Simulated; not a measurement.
Level of theory: DFT PBE, scalar-relativistic, plane waves, PAW. Several structures of ZrSc₄F₂ were relaxed, and the powder pattern of one of them was computed from 10° to 70° in 2θ (λ = 1.5406 Å; lines under 1 % are left out).

Cu Kα1 powder pattern (kinematic, no thermal factors).
```csv
2θ (°),relative intensity
16.28,1
22.04,5
23.10,11
32.14,100
32.90,3
36.91,23
38.02,11
39.95,3
41.60,6
46.65,4
47.21,3
53.19,15
54.02,26
63.52,22
64.72,2
65.01,11
67.23,7
```

**Question.** Which structure gives it?
1.

```cif
data_structure
_symmetry_space_group_name_H-M 'I4/m'
_symmetry_Int_Tables_number 87
_cell_length_a 7.6950
_cell_length_b 7.6950
_cell_length_c 4.7302
_cell_angle_alpha 90.000
_cell_angle_beta 90.000
_cell_angle_gamma 90.000
_cell_volume 280.09
loop_
_atom_site_label
_atom_site_type_symbol
_atom_site_symmetry_multiplicity
_atom_site_Wyckoff_symbol
_atom_site_fract_x
_atom_site_fract_y
_atom_site_fract_z
_atom_site_occupancy
Sc1 Sc 8 h 0.21556 0.59631 0.00000 1
Zr1 Zr 2 a 0.00000 0.00000 0.00000 1
F1 F 4 d 0.00000 0.50000 0.25000 1
```

2.

```cif
data_structure
_symmetry_space_group_name_H-M 'I4/mmm'
_symmetry_Int_Tables_number 139
_cell_length_a 3.2290
_cell_length_b 3.2290
_cell_length_c 25.1942
_cell_angle_alpha 90.000
_cell_angle_beta 90.000
_cell_angle_gamma 90.000
_cell_volume 262.69
loop_
_atom_site_label
_atom_site_type_symbol
_atom_site_symmetry_multiplicity
_atom_site_Wyckoff_symbol
_atom_site_fract_x
_atom_site_fract_y
_atom_site_fract_z
_atom_site_occupancy
Zr1 Zr 2 a 0.00000 0.00000 0.00000 1
Sc1 Sc 4 e 0.50000 0.50000 0.29722 1
Sc2 Sc 4 e 0.50000 0.50000 0.08524 1
F1 F 4 e 0.50000 0.50000 0.17191 1
```

3.

```cif
data_structure
_symmetry_space_group_name_H-M 'P-3m1'
_symmetry_Int_Tables_number 164
_cell_length_a 3.2553
_cell_length_b 3.2553
_cell_length_c 15.9283
_cell_angle_alpha 90.000
_cell_angle_beta 90.000
_cell_angle_gamma 120.000
_cell_volume 146.17
loop_
_atom_site_label
_atom_site_type_symbol
_atom_site_symmetry_multiplicity
_atom_site_Wyckoff_symbol
_atom_site_fract_x
_atom_site_fract_y
_atom_site_fract_z
_atom_site_occupancy
Zr1 Zr 1 a 0.00000 0.00000 0.00000 1
Sc1 Sc 2 c 0.00000 0.00000 0.32672 1
Sc2 Sc 2 d 0.33333 0.66667 0.16167 1
F1 F 2 d 0.66667 0.33333 0.39908 1
```

**Answer.** 1. Its strongest line, at 2θ = 32.14°, has d = λ/(2 sin θ) = 2.783 Å and is the (2 1 1) reflection of the conventional I4/m cell with a = 7.695 Å, c = 4.730 Å. The others have their strongest lines at 32.9° (2); 36.0° (3).

The cells needn't be stable.
